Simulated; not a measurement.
## H-SiSi-Cl chair bilayer (like faces together) in a perpendicular field

Wanted: the out-of-plane response of the H-SiSi-Cl chair bilayer (like faces together). A positive field points along +c.

Program: an electronic-structure code. Level of theory: plane-wave DFT, RPBE-D3(BJ), built-in PAW, in the first sound run; inputs show where later runs differ. Results are calculated unless marked as measured.

**1. Set-up**

The cell holds 8 atoms: 2 Cl, 4 Si and 2 H. Cell: a = 3.663 Å, b = 3.663 Å, c = 28.880 Å, α = 90.0°, β = 90.0°, γ = 120.0°. Regions: layer 1: H-SiSi-Cl chair, 4 atoms (1 Cl, 2 Si and 1 H); layer 2: H-SiSi-Cl chair, 4 atoms (1 Cl, 2 Si and 1 H). Vacuum lies along c.

**2. Relaxing the slab**

The starting cell is a guess, so the in-plane lattice and the atoms are relaxed first, with the slab cut off from its images along the normal. The program lengthens the vector along the normal by itself, so c and the volume that it reports differ from the typed ones.

Input file input.yaml:

```yaml
crystal:
  lattice:
    - [3.663, 0.0, 0.0]
    - [-1.8315, 3.1722510541, 0.0]
    - [0.0, 0.0, 28.88]
  atoms:
    - { symbol: Cl, position: [0.6666666667, 0.3333333333, 0.311634349] }
    - { symbol: Si, position: [0.6666666667, 0.3333333333, 0.3853878116] }
    - { symbol: Si, position: [0.3333333333, 0.6666666667, 0.4110110803] }
    - { symbol: H, position: [0.3333333333, 0.6666666667, 0.4601800554] }
    - { symbol: Cl, position: [0.0, 0.0, 0.688365651] }
    - { symbol: Si, position: [0.0, 0.0, 0.6146121884] }
    - { symbol: Si, position: [0.6666666667, 0.3333333333, 0.5889889197] }
    - { symbol: H, position: [0.6666666667, 0.3333333333, 0.5398199446] }
  periodic: [true, true, false]
kpoints:
  mp_grid: { grid: [12, 12, 1] }
hamiltonian:
  xc: rpbe
  dispersion: d3bj
scf:
  occupations: { method: fermi_dirac, width: 0.05 }
  convergence: { dr2_threshold: 1.0e-09 }
relax:
  f_tol: 0.004
  max_steps: 90
  cell: {}
output:
  write_potential: true
  write_density: true
  volumetric_format: npy
```

Run with:

```bash
> dft run input.yaml --threads 4 --pin off --max-ram 6144MiB --backend cpu --events-out ev --progress --plain --runs-dir out
```

Numbers of over 12 decimals in the logs are rounded to 6 here.

What it wrote:

```text
Warning: crystal.periodic: the lattice vector that does not repeat stood 0.000° off the slab's normal, 28.880 Å along it as the deck builds it. The run solves the slab on a vector along the normal, 45.560 Å long, with every atom where it was (on the deck's vector they left 18.00 Å outside them, and the widest stretch free of ions among them is 2.30 Å). A fractional position that the run reports is one of the run's ce [...]
Warning: relax.cell: scf.convergence.dr2_threshold = 1e-9 eV is looser than the 1.83497012637e-10 eV advised for a relaxation that steers and ends on the stress (1e-10 eV for each atom of the cell: 8, times the square of relax.cell.stress_2d_tol = 0.05 N/m over 20.9 Å (the atoms' height at the walk's start and 5 Å past either face), 2.395e-2 GPa, over a crystal's default 0.05). What an SCF threshold leaves in a stress goes as its square root, and in the free energy as the threshold itself, and one threshold admits the most on a small cell: [figures from the program's tests cut] Set scf.convergence.dr2_threshold to 1.83497012637e-10 eV or tighter. [rest of the remark cut]
crystal.periodic: the lattice vector that does not repeat stood 0.000° off the slab's normal, 28.880 Å along it as the deck builds it. The run solves the slab on a vector along the normal, 45.560 Å long, with every atom where it was (on the deck's vector they left 18.00 Å outside them, and the widest stretch free of ions among them is 2.30 Å). A fractional position that the run reports is one of the run's cell, which [...]
Engine: dft, aarch64-unknown-linux-gnu
Pseudopotentials: kind: paw
Pseudopotential: Cl, paw, valence charge 7, recommended cutoff 420 eV (normal), Cl.paw
Pseudopotential: Si, paw, valence charge 4, recommended cutoff 420 eV (normal), Si.paw
Pseudopotential: H, paw, valence charge 1, recommended cutoff 420 eV (normal), H.paw
Functional definition: RPBE
  parameter kappa = 0.804
  parameter beta = 0.066725
  exchange = rpbe_x(kappa = kappa, mu = beta*pi^2/3)
  correlation = pbe_c(beta = beta)
Crystal: 8 atoms, lattice volume = 529.405 Å³
Basis set: ecut = 420 eV, 10257 PW (Γ), exchange–correlation on 50×50×640 points (8 copies of the dense FFT grid, shifted against one another)
Bands: 24, of which v1, the nominal top of the filled ones, is band 16 counted from 1 (15 counted from 0)
Symmetry: 6 space group operations
Space group: P3m1 (ITA 156), of the structure as read, at distance tolerance 8.1e-5 Å
k-points: 19 of 144 (time reversal used)
Non-local potential: Cl, projectors of the file, l = 0: 2, l = 1: 2, l = 2: 2
Non-local potential: Si, projectors of the file, l = 0: 2, l = 1: 2, l = 2: 2
Non-local potential: H, projectors of the file, l = 0: 2, l = 1: 1
PAW form: soft (Blöchl's): semilocal exchange-correlation on the pseudo side does not see the compensation charge
PAW frozen core: Cl, regenerated for the run's functional, and the local potential with it (the file was generated under x = pbe(κ = 0.804, μ = 0.219515), c = pbe(β = 0.066725))
PAW frozen core: Si, regenerated for the run's functional, and the local potential with it (the file was generated under x = pbe(κ = 0.804, μ = 0.219515), c = pbe(β = 0.066725))
PAW one-centre angular grid: Cl, 110 points (default); XC on 64 Gauss nodes
PAW one-centre angular grid: Si, 110 points (default); XC on 64 Gauss nodes
PAW one-centre angular grid: H, 110 points (default); XC on 64 Gauss nodes
Initial density: superposition of atomic densities (neutral atoms: chi_scale 0, normalization atom), corrected by the library's trained network
Initial wavefunctions: pseudopotential atomic-orbital guess
Functional: x = rpbe, c = pbe(β = 0.066725)
SCF iter   1: F=—  HF=-4761.038231 eV  |F-HF|=—  |Δ(HF+E_count)|=         —  Δρ=2.22e-3  dr2=1.21e-1  ethr=1.77e-3  ⟨swp⟩=15.8  Hψ=4627  notcnv=0
preconditioner: auto → Resta (q_TF=auto, 1.709 Å⁻¹)  ε∞=1.9  [insulator: Δε(μ)=1.823 eV  Ē_g=9.889 eV  σ=0.050 eV  W_gap=1.00  n_scr=24 (ndim 8)  ℏωp=9.1 eV  f_vac=0.683  D(μ)=0.00/eV (n_scr^D=0)  ε∞_Penn≈1.9  vacuum switching on, ρ_ref=7.1e-3 e/Å³]
SCF iter   2: F=—  HF=-4761.027974 eV  |F-HF|=—  |Δ(HF+E_count)|=   1.03e-2  Δρ=1.39e-3  dr2=5.19e-2  ethr=3.79e-4  ⟨swp⟩=4.2  Hψ=929  notcnv=0  defer=52
SCF iter   3: F=—  HF=-4761.020271 eV  |F-HF|=—  |Δ(HF+E_count)|=   7.70e-3  Δρ=6.31e-4  dr2=1.90e-3  ethr=1.62e-4  ⟨swp⟩=3.0  Hψ=666  notcnv=0  defer=52
SCF iter   4: F=—  HF=-4761.021193 eV  |F-HF|=—  |Δ(HF+E_count)|=   9.22e-4  Δρ=2.13e-4  dr2=2.95e-4  ethr=5.95e-6  ⟨swp⟩=3.7  Hψ=1056  notcnv=0  defer=52
SCF iter   5: F=—  HF=-4761.021282 eV  |F-HF|=—  |Δ(HF+E_count)|=   8.93e-5  Δρ=5.29e-5  dr2=1.48e-5  ethr=9.22e-7  ⟨swp⟩=2.6  Hψ=750  notcnv=0  defer=52
SCF iter   6: F=—  HF=-4761.021241 eV  |F-HF|=—  |Δ(HF+E_count)|=   4.14e-5  Δρ=2.08e-5  dr2=1.29e-5  ethr=4.64e-8  ⟨swp⟩=3.2  Hψ=861  notcnv=0  defer=52
SCF iter   7: F=—  HF=-4761.021240 eV  |F-HF|=—  |Δ(HF+E_count)|=   7.94e-7  Δρ=7.69e-6  dr2=9.20e-7  ethr=4.03e-8  ⟨swp⟩=2.7  Hψ=614  notcnv=0  defer=52
SCF iter   8: F=—  HF=-4761.021287 eV  |F-HF|=—  |Δ(HF+E_count)|=   4.70e-5  Δρ=2.95e-6  dr2=4.65e-8  ethr=2.87e-9  ⟨swp⟩=2.8  Hψ=804  notcnv=0  defer=52
SCF iter   9: F=—  HF=-4761.021287 eV  |F-HF|=—  |Δ(HF+E_count)|=   1.02e-7  Δρ=7.64e-7  dr2=7.56e-9  ethr=1.45e-10  ⟨swp⟩=3.2  Hψ=902  notcnv=0  defer=52
SCF iter  10: F=-4761.021287 eV  HF=-4761.021287 eV  |F-HF|=5.24e-10  |Δ(HF+E_count)|=   1.95e-9  Δρ=2.25e-7  dr2=4.60e-10  ethr=3.13e-12  ⟨swp⟩=10.6  Hψ=4027  notcnv=0
SCF 1 converged in 10 iterations: F = -4761.021287 eV  dr2 = 4.60e-10
  greatest PAW one-centre occupation: 0.916 electrons in one spin orbital (limit 2), on the Cl atom at site 4 (counted from 0), in its partial waves of l = 0
relax step   1: F+E_penalty+E_count = -4761.02128716 eV  Δ(F+E_penalty+E_count) = +0.000e0 eV  max|allowed force component| = 1.769e0 eV/Å  Δτ_max = 0.0000 Å  P = +8.228 N/m  Ω = 529.405 Å³  fix = [c, alpha, beta]  reactions: c +0.000 N/m  (10 SCF iters, accepted)
Crystal: 8 atoms, lattice volume = 555.673 Å³
Basis set: ecut = 420 eV, 10905 PW (Γ), exchange–correlation on 50×50×640 points (8 copies of the dense FFT grid, shifted against one another)
Initial density: handed on by an earlier stage of this run
Initial wavefunctions: those handed on with the density
iter 1 solved again at ethr=1.60e-3 eV; its pass at ethr=3.10e-3 eV (dr2=5.12e-1 eV) is discarded
SCF iter   1: F=—  HF=-4761.496285 eV  |F-HF|=—  |Δ(HF+E_count)|=         —  Δρ=1.02e-2  dr2=5.21e-1  ethr=1.60e-3  ⟨swp⟩=1.5  Hψ=4043  notcnv=0
[...]
relax step  10: F+E_penalty+E_count = -4761.48766210 eV  Δ(F+E_penalty+E_count) = -1.730e-5 eV  max|allowed force component| = 9.852e-3 eV/Å  Δτ_max = 0.0209 Å  P = +0.027 N/m  Ω = 576.280 Å³  energy of the carried Pulay correction = -3.193e-3 eV  fix = [c, alpha, beta]  reactions: c +0.000 N/m  (9 SCF iters, accepted)
relax step  11: F+E_penalty+E_count = -4761.48767340 eV  Δ(F+E_penalty+E_count) = -1.130e-5 eV  max|allowed force component| = 2.659e-3 eV/Å  Δτ_max = 0.0078 Å  P = +0.002 N/m  Ω = 576.230 Å³  energy of the carried Pulay correction = -3.190e-3 eV  fix = [c, alpha, beta]  reactions: c +0.000 N/m  (8 SCF iters, accepted)
relax step  12: F+E_penalty+E_count = -4761.49255117 eV  Δ(F+E_penalty+E_count) = -4.878e-3 eV  max|allowed force component| = 2.785e-3 eV/Å  Δτ_max = 0.0000 Å  P = +0.059 N/m  Ω = 576.230 Å³  fix = [c, alpha, beta]  reactions: c +0.000 N/m  stress off target by 5.93e-2 N/m on what of the cell is left free  SCF on the basis re-selected at this cell (its energy is not comparable with the rows above)  (6 SCF iters)
relax step  13: F+E_penalty+E_count = -4761.49254722 eV  Δ(F+E_penalty+E_count) = +3.948e-6 eV  max|allowed force component| = 6.219e-3 eV/Å  Δτ_max = 0.0102 Å  P = +0.016 N/m  Ω = 576.815 Å³  energy of the carried Pulay correction = -3.797e-5 eV  fix = [c, alpha, beta]  reactions: c +0.000 N/m  (9 SCF iters, accepted)
relax step  14: F+E_penalty+E_count = -4761.49253709 eV  Δ(F+E_penalty+E_count) = +1.013e-5 eV  max|allowed force component| = 3.891e-3 eV/Å  Δτ_max = 0.0045 Å  P = -0.003 N/m  Ω = 577.006 Å³  energy of the carried Pulay correction = -5.042e-5 eV  fix = [c, alpha, beta]  reactions: c -0.000 N/m  (9 SCF iters, accepted)
iter 1 solved again at ethr=1.69e-6 eV; its pass at ethr=3.10e-3 eV (dr2=5.41e-4 eV) is discarded
SCF iter   1: F=—  HF=-4761.492515 eV  |F-HF|=—  |Δ(HF+E_count)|=         —  Δρ=5.61e-6  dr2=4.42e-8  ethr=1.69e-6  ⟨swp⟩=4.6  Hψ=6087  notcnv=0
eigensolver tolerance schedule: the retry pair's looser diagonalisation over-reported the residual by 12250.18 of it (diagonalisation noise at an unbounded share of the residual, at the tolerance the schedule requests for it); recorded, not acted on — ethr = c·dr2/N_el stays at c = 1.0e-1
preconditioner: auto → Resta (q_TF=auto, 1.685 Å⁻¹)  ε∞=1.8  [insulator: Δε(μ)=1.364 eV  Ē_g=10.068 eV  σ=0.050 eV  W_gap=1.00  n_scr=24 (ndim 8)  ℏωp=8.7 eV  f_vac=0.726  D(μ)=0.00/eV (n_scr^D=0)  ε∞_Penn≈1.8  vacuum switching on, ρ_ref=7.4e-3 e/Å³]
SCF iter   2: F=—  HF=-4761.492558 eV  |F-HF|=—  |Δ(HF+E_count)|=   4.31e-5  Δρ=3.03e-6  dr2=3.46e-8  ethr=1.38e-10  ⟨swp⟩=5.6  Hψ=1681  notcnv=0
SCF iter   3: F=—  HF=-4761.492564 eV  |F-HF|=—  |Δ(HF+E_count)|=   5.56e-6  Δρ=2.35e-6  dr2=7.82e-9  ethr=1.08e-10  ⟨swp⟩=1.7  Hψ=585  notcnv=0
SCF iter   4: F=—  HF=-4761.492578 eV  |F-HF|=—  |Δ(HF+E_count)|=   1.47e-5  Δρ=1.26e-6  dr2=2.22e-9  ethr=2.44e-11  ⟨swp⟩=2.6  Hψ=810  notcnv=0
SCF iter   5: F=-4761.492589 eV  HF=-4761.492588 eV  |F-HF|=1.71e-6  |Δ(HF+E_count)|=   9.31e-6  Δρ=3.48e-7  dr2=6.93e-10  ethr=3.13e-12  ⟨swp⟩=17.6  Hψ=4397  notcnv=0
SCF 15 converged in 5 iterations: F = -4761.492589 eV  dr2 = 6.93e-10
relax step  15: F+E_penalty+E_count = -4761.49258933 eV  Δ(F+E_penalty+E_count) = -5.224e-5 eV  max|allowed force component| = 3.908e-3 eV/Å  Δτ_max = 0.0000 Å  P = -0.003 N/m  Ω = 577.006 Å³  fix = [c, alpha, beta]  reactions: c -0.000 N/m  stress off target by 3.03e-3 N/m on what of the cell is left free  SCF on the basis re-selected at this cell (its energy is not comparable with the rows above)  (5 SCF iters)
basis re-selected at this cell: Δ(F+E_penalty+E_count) = -5.224e-5 eV, ΔP = +0.000 N/m vs the last step (what re-selecting the basis moved, of the pressure what is left beyond the Pulay correction that the steps carried, after the strain that the cell walked since its last selection, with what the two solves' SCF thresholds leave and, on support functions, any second-order correction that the steps lacked; it is no m [...]
WARN: The input density's exchange-correlation potential varies sharply where the density is thin. Do not read a vacuum level from v_tot or v_xc, or from such a field of the output density. On a cell that repeats whose density bears no net charge and no dipole along the vacuum's axis use v_es (v_loc + v_h of the components); under efield.dipole_correction with no amplitude use v_es + v_field, which holds any external [...]
SCF converged after 5 iterations
Free energy (F): -4761.492589 eV
Harris-Foulkes:  -4761.492588 eV  (|F-HF|=1.71e-6)
Internal energy: -4761.492589 eV  (E = F + TS)
E sigma→0 (E₀):  -4761.492589 eV
Entropy (-TS):   -0.000000 eV (-0.000 meV/atom)
Fermi energy:    -5.195016 eV
--- Per-component energies (eV) ---
  E_band       = -370.594327
  E_kinetic    = 515.639212
  E_local      = -55920.908447  (includes V_loc(G=0)·N_el)
  E_nonlocal   = 161.485159
  E_hartree    = 27665.822405
  E_xc         = -455.533401
  E_vxc        = -455.428666  (∫ρ·V_xc dr)
  E_paw        = -3389.391304  (= ΣΔE_a)
  E_vpaw       = -3.024326  (= ΣTr[D̂ρ^β])
  E_aug_tail   = -0.002291  (compensation charges beyond the density's cutoff)
  E_ewald      = 26666.805760
  E_disp       = -5.229896  (pairwise vdW)
  E_core_change = -0.179786  (= ΣΔE_core)
  E_smearing   = -0.000000  (= −TS)
  E_closure    = -0.000000  (closes the sum)
  Σ components = -4761.492589   (vs F -4761.492589, Δ=0.00e0)
--- Forces (eV/Å), atoms counted from 1 ---
  atom   1  Cl    -0.00000000    -0.00000000     0.00068091
  atom   2  Si     0.00000000     0.00000000     0.00114969
  atom   3  Si    -0.00000000    -0.00000000     0.00188625
  atom   4  H      0.00000000     0.00000000    -0.00390673
  atom   5  Cl    -0.00000000    -0.00000000     0.00008432
  atom   6  Si     0.00000000     0.00000000    -0.00030257
  atom   7  Si    -0.00000000    -0.00000000    -0.00216891
  atom   8  H     -0.00000000    -0.00000000     0.00258742
  max |Σ_I F_I| component: 1.04e-5 eV/Å
--- 2D stress c σ (N/m, compression-positive) ---
       -0.003030      -0.000000       0.000000
       -0.000000      -0.003030       0.000000
        0.000000       0.000000      -0.000000
  P = ½ c Tr σ = -0.0030 N/m
--- Band table (eV; the first three rows and the last of 19) ---
  k-point 0: bands = [... 12 lower, -5.9947, -5.9947, -5.9036, -5.9036, -4.5395, -3.6338, -2.2832, -2.2832, ... 4 higher]
  k-point 1: bands = [... 12 lower, -6.4708, -6.3882, -6.1414, -6.0236, -4.2149, -3.2704, -2.3390, -2.1585, ... 4 higher]
  k-point 2: bands = [... 12 lower, -7.3658, -6.9704, -6.4499, -6.3011, -3.9574, -3.1318, -2.5197, -1.8705, ... 4 higher]
  k-point 18: bands = [... 12 lower, -8.4999, -8.3174, -8.1697, -7.9376, -2.8536, -2.2889, -1.6336, -0.9048, ... 4 higher]
  the weakly bound empty levels are not read free of the cell's end (no_gap_told)
--- Relaxed structure (13 steps of the walk, 13 accepted, 2 SCFs on fresh bases) ---
  F+E_penalty+E_count = -4761.49258933 eV   max|allowed force component| = 3.908e-3 eV/Å   (the final SCF, on the basis selected at the relaxed cell)
  cell:  # Å, volume = 577.0056 Å³
    - [3.824132, 0, 0]
    - [-1.912066, 3.311795, 0]
    - [0, 0, 45.56000000352]
  atoms:
    - { symbol: Cl, position: [0.666667, 0.333333, 0.218996] }
    - { symbol: Si, position: [0.666667, 0.333333, 0.264313] }
    - { symbol: Si, position: [0.333333, 0.666667, 0.280054] }
    - { symbol: H, position: [0.333333, 0.666667, 0.312730] }
    - { symbol: Cl, position: [-3.135839942824987e-17, 2.775557561562892e-17, 0.414847] }
    - { symbol: Si, position: [-3.003024813295025e-17, 2.7755575615628914e-17, 0.369538] }
    - { symbol: Si, position: [0.666667, 0.333333, 0.353866] }
    - { symbol: H, position: [0.666667, 0.333333, 0.321214] }
```

Wall time 2.1 min (4 threads of Arm Neoverse V1, shared host); peak memory 0.9 GiB; 8 min of CPU time.

Relaxation path:

```
step  energy less that of the first step (eV)  largest force component (eV/Å)  volume (Å³)
   1                                   0.0000                          1.7689       529.41
   2                                  -0.3846                          0.5576       555.67
   3                                  -0.4444                          0.1018       568.12
   4                                  -0.4538                          0.0952       573.58
   5                                  -0.4601                          0.1232       575.29
   6                                  -0.4649                          0.0715       574.91
   7                                  -0.4663                          0.0155       575.19
   8                                  -0.4663                          0.0314       575.73
   9                                  -0.4664                          0.0256       576.02
  10                                  -0.4664                          0.0099       576.28
  11                                  -0.4664                          0.0027       576.23
 12*                                  -0.4713                          0.0028       576.23
  13                                  -0.4713                          0.0062       576.81
  14                                  -0.4713                          0.0039       577.01
 15*                                  -0.4713                          0.0039       577.01
```

Relaxation steps marked * repeat the geometry before them on a plane-wave basis chosen anew for their cell, so energy and pressure can jump there.

The run keeps the 6 symmetry operations that it works with, so distortions that break them were not tested.

```csv
cell as run,before,after,change
a (Å),3.663,3.824,+4.4 %
b (Å),3.663,3.824,+4.4 %
```

The atoms that moved most (Å, along periodic axes as changes of fractional coordinates times the final cell, across vacuum about the mean position):

```csv
atom,dx,dy,dz,length
Cl5,0.000,0.000,-0.980,0.980
Cl1,0.000,0.000,0.977,0.977
H4,0.000,0.000,0.958,0.958
H8,0.000,0.000,-0.955,0.955
Si6,0.000,0.000,-0.914,0.914
Si2,0.000,0.000,0.912,0.912
Si3,0.000,0.000,0.889,0.889
Si7,0.000,0.000,-0.888,0.888
```

The lattice constant a goes from 3.663 to 3.824 Å.

(Part 1 of 4 ends here.)

[Logs are printed without paths, hosts, clocks, repeated set-up lines and the standing remarks that a program may print on its own settings, such as how far it seeks lower states.]

[Hosts, paths, dates, database ids (printed as entryN), source tags and the programs' standing remarks are cut or masked in the printed files.]

[Maps of the electrostatic potential energy from the program leave out the sawtooth potential of an applied field or a dipole correction, so their vacuum need not be flat; planar profiles and work functions include it.]
